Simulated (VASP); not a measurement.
CaPd3I:

```
Ca Pd I
1.0
     4.84551    0.00000    0.00000
     0.00000    4.84551    0.00000
     0.00000    0.00000    4.84551
Ca Pd I
1 3 1
Direct
  0.00000 0.00000 0.00000
  0.50000 0.50000 0.00000
  0.00000 0.50000 0.50000
  0.50000 0.00000 0.50000
  0.50000 0.50000 0.50000
```

The cell was built by a generator and needn't be a form met in nature.

| Property | Result |
| --- | --- |
| Program | VASP 6.6.1 |
| Task | relaxation of cell and atoms |
| Functional | PBE |
| Potentials or basis | VASP PAW PBE potentials, release 64 (Ca_sv, Pd, I) |
| Cutoff | 600 eV |
| k mesh | 6 × 6 × 6 |
| Occupations | gaussian, width 0.05 eV |
| Spin | no spin polarisation |

At the start: pressure 9.1 GPa; volume 22.75 Å³/atom.

Problem. Where does the relaxation end?

Solution. Over 3 steps the energy falls by 68.4 meV/atom and the volume is 25.48 Å³/atom (+12.0 %); space group Pm-3m (No. 221, to 0.05 Å).

Step by step:
| step | energy change (eV) | largest force (eV/Å) | pressure (GPa) | volume (Å³) |
| --- | --- | --- | --- | --- |
| 1 | 0.0000 | 0.0000 | 9.14 | 113.77 |
| 2 | -0.2425 | 0.0000 | -3.39 | 136.50 |
| 3 | -0.3422 | 0.0000 | 0.01 | 127.42 |

Final structure:
```
Ca Pd I
1.0
     5.03203    0.00000    0.00000
     0.00000    5.03203    0.00000
     0.00000    0.00000    5.03203
Ca Pd I
1 3 1
Direct
  0.00000 0.00000 0.00000
  0.50000 0.50000 0.00000
  0.00000 0.50000 0.50000
  0.50000 0.00000 0.50000
  0.50000 0.50000 0.50000
```

Caveat: an odd number of electrons without spin polarisation forces a metal; a magnetic or distorted state may lie lower.

Time and hardware: the PBE cell relaxation behind this (5 atoms in its input) took 4.6 min of wall time on one MPI rank of Intel Xeon Platinum 8488C (Sapphire Rapids). Command: `mpirun -np 1 vasp_std > vasp.out`. The host was shared with other jobs, which can slow a run.
